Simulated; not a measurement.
## ZrO2 at a changed volume: Quadrupolar parameters

The cell is a refined structure from the COD, relaxed with PBE at fixed cell and then changed (volume scaled by 0.96, ions relaxed).

```yaml
crystal:
  lattice:
    - [5.07254, 0.00000, 0.00000]
    - [0.00000, 5.13829, 0.00000]
    - [-0.83500, 0.00000, 5.17114]
  atoms:
    - { symbol: Zr, position: [0.27753, 0.04060, 0.20950] }
    - { symbol: Zr, position: [0.72247, 0.54060, 0.29050] }
    - { symbol: Zr, position: [0.72247, 0.95940, 0.79050] }
    - { symbol: Zr, position: [0.27753, 0.45940, 0.70950] }
    - { symbol: O, position: [0.08189, 0.35842, 0.32299] }
    - { symbol: O, position: [0.91811, 0.85842, 0.17701] }
    - { symbol: O, position: [0.91811, 0.64158, 0.67701] }
    - { symbol: O, position: [0.08189, 0.14158, 0.82299] }
    - { symbol: O, position: [0.44394, 0.75964, 0.48451] }
    - { symbol: O, position: [0.55606, 0.25964, 0.01549] }
    - { symbol: O, position: [0.55606, 0.24036, 0.51549] }
    - { symbol: O, position: [0.44394, 0.74036, 0.98451] }
```

Sites (sets of like atoms) are named by element and the number of their first atom in this list.

Method: Kohn–Sham DFT, PBE, plane waves and PAW, scalar-relativistic, 420 eV cutoff, Γ-centred 6×6×6 k-points, Fermi–Dirac smearing 0.02 eV.

V_zz is the principal component of the electric field gradient with the largest magnitude, η = (V_xx − V_yy)/V_zz and C_Q = eQV_zz/h. Directions are in the Cartesian axes of the cell vectors above, for the atom listed; none is given where the gradient is under 0.02 or η is above 0.95.

```json
{"site": "Zr", "first atom": "1", "first shell": "7 O at 2.03–2.21 Å", "V_zz (10²¹ V/m²)": "6.08", "η": "0.25", "direction of V_zz (x, y, z)": "-0.46 -0.01 0.89"}
{"site": "O5", "first atom": "5", "first shell": "3 Zr at 2.03–2.17 Å", "V_zz (10²¹ V/m²)": "1.45", "η": "0.86", "direction of V_zz (x, y, z)": "-0.39 0.39 0.83"}
{"site": "O9", "first atom": "9", "first shell": "4 Zr at 2.12–2.21 Å", "V_zz (10²¹ V/m²)": "1.15", "η": "0.93", "direction of V_zz (x, y, z)": "0.83 0.34 -0.44"}
```

Without spin–orbit coupling (the program notes it for Zr) the gradients can shift by some per cent, and by up to a factor of two, as the program warns. At this changed cell the PBE pressure is 13 GPa.

Run time: the run behind this (12 atoms in its input) took 38 s of wall time on 4 threads of Arm Neoverse V2, with a peak memory of 0.9 GiB. Launch command: `dft run input.yaml --threads 4 --pin off --max-ram 8192MiB --backend cpu --events-out ev --progress --plain --runs-dir out`. The host was shared, so the time is rough. The program was a development build.
